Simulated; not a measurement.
## Calculated quadrupolar parameters for YbH2

The cell is a COD entry, its atoms then relaxed with PBE in this cell.

Space group Pnma (No. 62); a = 5.8710, b = 3.5610, c = 6.7630 Å.

```
site  Wyckoff  site symmetry       x       y       z
  Yb       4c            .m.  0.2583  0.2500  0.1113
  H5       4c            .m.  0.0294  0.2500  0.8218
  H9       4c            .m.  0.1419  0.2500  0.4291
```

One atom of each set is listed.

Computed with an electronic-structure code: DFT, r2SCAN, plane waves and PAW, scalar-relativistic, 500 eV cutoff, Γ-centred 6×9×5 k-points, Fermi–Dirac smearing 0.05 eV.

Conventions: |V_zz| ≥ |V_yy| ≥ |V_xx|, η = (V_xx − V_yy)/V_zz, C_Q = eQV_zz/h.

¹⁷³Yb: I = 5/2, Q = 2800 mb; ²H: I = 1, Q = 2.858 mb. Nuclear quadrupole moments: year-2017 set (Pyykkö).

| site | atoms | first shell | V_zz (10²¹ V/m²) | η | C_Q (MHz) |
| --- | --- | --- | --- | --- | --- |
| Yb | 4 | 9 H at 2.24–2.60 Å | -6.14 | 0.80 | -415 |
| H5 | 4 | 5 Yb at 2.37–2.60 Å | -0.043 | 0.54 | -0.003 |
| H9 | 4 | 4 Yb at 2.24–2.27 Å | 0.10 | 0.86 | 0.007 |

Without spin–orbit coupling the gradients at and beside Yb can be off by some per cent, at some sites by more. With a gap of 0.4 eV on this mesh, small gradients can still move by 0.1 × 10²¹ V/m² or more as the k-mesh gets denser.

Time and hardware: the run behind this (12 atoms in its input) took 2.7 min of wall time on one thread of Arm Neoverse V1. Command: `dft run input.yaml --threads 1 --pin off --max-ram 2560MiB --backend cpu --events-out ev --progress --plain --runs-dir out`. The host was shared, and the program was a development build.
